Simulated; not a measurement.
## Sn7Ir3 — 191Ir nuclear quadrupole resonance

Cell: an entry of the Crystallography Open Database (COD) whose atoms were relaxed with PBE, the cell held.

Space group Im-3m (No. 229); a = 9.3529 Å.

| site | Wyckoff | site symmetry | x | y | z |
| --- | --- | --- | --- | --- | --- |
| Sn1 | 12d | -4m.2 | 0.2500 | 0.0000 | 0.5000 |
| Sn7 | 16f | .3m | 0.1651 | 0.1651 | 0.1651 |
| Ir | 12e | 4m.m | 0.3426 | 0.0000 | 0.0000 |

One atom of each set is listed; the run and its k-mesh use a cell of 20 atoms with edges of 8.10, 8.10, 8.10 Å.

Level of theory: DFT, PBE, plane waves and PAW, scalar-relativistic, 420 eV cutoff, Γ-centred 4×4×4 k-points, Fermi–Dirac smearing 0.05 eV.

191Ir: I = 3/2, Q = 816.0 mb (year-2017 value). Static lattice, zero field.

Q: Predict the zero-field 191Ir lines of each site.

A: For I = 3/2 there is one line, ν = (|C_Q|/2)(1 + η²/3)^½.

```tsv
site	atoms	V_zz (10²¹ V/m²)	C_Q (MHz)	η	line frequencies (MHz)
Ir	6	-1.07	-21.1	0.00	10.6
```

Q: And for ¹⁹³Ir (I = 3/2, Q = 751.0 mb) on Ir?

A: C_Q scales with Q to -19.4 MHz, with lines at 9.72 MHz.

An axis of threefold or higher order runs through Ir, so V_zz lies along it and η is zero.

The run finds no gap above 0.1 eV (a metal, or nearly one), so the gradients can move by 10 % or more with the k-mesh. Spin–orbit coupling is left out, which by the program's warning shifts gradients at and beside heavy atoms such as Ir by some per cent, and by up to a factor of two.

The run behind this (20 atoms in its input) took 8.6 min of wall time on one thread of Arm Neoverse V1. Launch command: `dft run input.yaml --threads 1 --pin off --max-ram 3072MiB --backend cpu --events-out ev --progress --plain --runs-dir out`. The host was shared with other jobs. The program was a development build.
